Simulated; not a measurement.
These are results of an electronic-structure code, DFT PBE, scalar-relativistic, plane waves, PAW, not measurements. Settings: cutoff 420 eV, Γ-centred meshes spaced at most about 0.3 Å⁻¹, and about 0.25 Å⁻¹ or finer for metals (2π included), Gaussian smearing. Spin is collinear in cells that carry moments; the others ran without spin or lost their moments.

All energies are static (0 K, no zero-point motion).

Compare these two cells of CaTiV2Cl, each relaxed at this level.

A. (parallel moments up to 0.6 μB)

```
CELL_PARAMETERS angstrom
3.75895 0.00000 0.00000
0.00000 3.75895 0.00000
0.00000 0.00000 8.30842
ATOMIC_POSITIONS crystal
Ca 0.00000 0.00000 0.00000
V 0.00000 0.00000 0.39120
V 0.00000 0.00000 0.60880
Ti 0.50000 0.50000 0.50000
Cl 0.50000 0.50000 0.00000
```

B. (no moments)

```
CELL_PARAMETERS angstrom
3.24117 0.00000 0.00000
-1.62058 2.80693 0.00000
0.00000 0.00000 10.53799
ATOMIC_POSITIONS crystal
Ca 0.33333 0.66667 0.78324
Ti 0.66667 0.33333 0.35504
V 0.66667 0.33333 0.02753
V 0.33333 0.66667 0.17890
Cl 0.66667 0.33333 0.59113
```

Question: Which would you expect to be lower, and how large is the difference?

Answer: B is lower, by 138 meV/atom. A has space group P4/mmm (No. 123), 23.5 Å³/atom and no gap on its mesh; B has space group P3m1 (No. 156), 19.2 Å³/atom and no gap. Counting Ca, Ti or V atoms around Cl (for each partner element, those within 1.25 times its shortest distance or 1.15 times the sum of covalent radii, where it is the nearest in units of that sum or under 1.3), A and B both have Cl 4. Their magnetic states differ too. The denser one is the lower, and pressure would at first widen the difference. Both come from invented guesses. The lowest form computed isn't among them: it has space group P4mm (No. 99), 19.4 Å³/atom and lies 242 meV/atom below the best shown.

A magnetic state wasn't ruled out in cells without spin, among them P3m1. No Hubbard U is applied to the 3d shell of V. The magnetic state reached may not be the lowest. Cells relaxed within their symmetry can be saddle points. Some types were kept out of the candidates beforehand, so the set may lack a known form.
